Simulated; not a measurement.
**LuGe2 in the AlB2-type structure**

Method: PBE, scalar-relativistic; no spin polarisation; PAW, 420 eV, Γ-centred 10×10×8 mesh, 0.05 eV Gaussian smearing. The datasets are the program's generated set soft_2.

```
CELL_PARAMETERS angstrom
4.40105 0.00000 0.00000
-2.20052 3.81142 0.00000
0.00000 0.00000 3.75873
ATOMIC_POSITIONS crystal
Lu 0.00000 0.00000 0.00000
Ge 0.33333 0.66667 0.50000
Ge 0.66667 0.33333 0.50000
```

The start was a prototype's sites filled with these elements, not a measured cell.

The run above is the reference. The same cell was run again with other input settings; several of them aren't fit for production, so the rows show the settings' effect and aren't properties of the material.

```tsv
keys changed	outcome	ΔE (meV/atom)	P (GPa)	gap on the mesh (eV)	cell moment (μB)	largest force component (eV/Å)	SCF iterations	rough core-seconds	new warnings
none (reference)	converged	0.0	0.0	metal	–	0.000	–	–	–
hamiltonian.pseudopotentials: {"kind": "nc", "accuracy": "standard"}; scf.mixing.preconditioner: "kerker_dos"	converged	–	-14.4	metal	–	0.000	19	17	cutoff below recommended
basis.ecutwfc: 420 → "18.4 Ry"	converged	1080.4	-1.3	metal	–	0.000	8	4	cutoff below recommended
scf.mixing.algorithm: "broyden"; scf.mixing.beta: 0.2; scf.occupations.width: 0.05 → null; scf.occupations.method: "gaussian" → "tetrahedron"	converged	2.3	0.2	metal	–	0.000	10	11	band table not solved further; tetrahedron derivatives may miss energy slope
scf.algorithm: "direct_min"; scf.n_extra_bands: 2; basis.ecutwfc: 420 → "29.4 Ry"	converged	0.5	0.0	metal	–	0.000	5	23	cutoff below recommended
scf.mixing.algorithm: "msr1"; scf.mixing.beta: 0.1; scf.mixing.ndim: 4	converged	0.0	0.0	metal	–	0.000	10	10	–
scf.occupations.method: "gaussian" → "methfessel_paxton"; scf.occupations.width: 0.05 → 0.15; scf.mixing.algorithm: "msr1"; scf.mixing.beta: 0.2	converged	0.0	0.0	metal	–	0.000	9	10	–
```

ΔE is the energy with the smearing extrapolated to zero. It is left out where the change alters the Hamiltonian or the spin treatment. The varied runs start from atomic densities (corrected by the program's trained start where that serves), with the default search for lower states unless a row changes it.

(1) What happens with these changes: scf.occupations.width: 0.05 → null; scf.occupations.method: "gaussian" → "tetrahedron"?

(2) What happens with these changes: hamiltonian.xc: "pbe" → "revpbe"?

Answers:

(1) outcome converged, ΔE (meV/atom) 2.3, P (GPa) 0.2, gap on the mesh (eV) metal, largest force component (eV/Å) 0.000, SCF iterations 7, rough core-seconds 9, new warnings band table not solved further; tetrahedron derivatives may miss energy slope.

(2) outcome converged, P (GPa) 1.6, gap on the mesh (eV) metal, largest force component (eV/Å) 0.000, SCF iterations 9, rough core-seconds 17.

Other pseudopotential files need their own cutoff; where it is too low, pressure and moments show the cutoff and not the files.

1 further run (cut off, refused for memory, with changed atoms or starts, or in doubt) is left out.

Of the reference: For elements this heavy, spin–orbit coupling would shift levels and gaps; it isn't included here. The cell is a metal with an odd number of electrons, and spin polarisation wasn't tried.

Hardware for the timed runs behind this: 2 threads of Arm Neoverse V2. The hosts were shared with other jobs. The program was a development build.
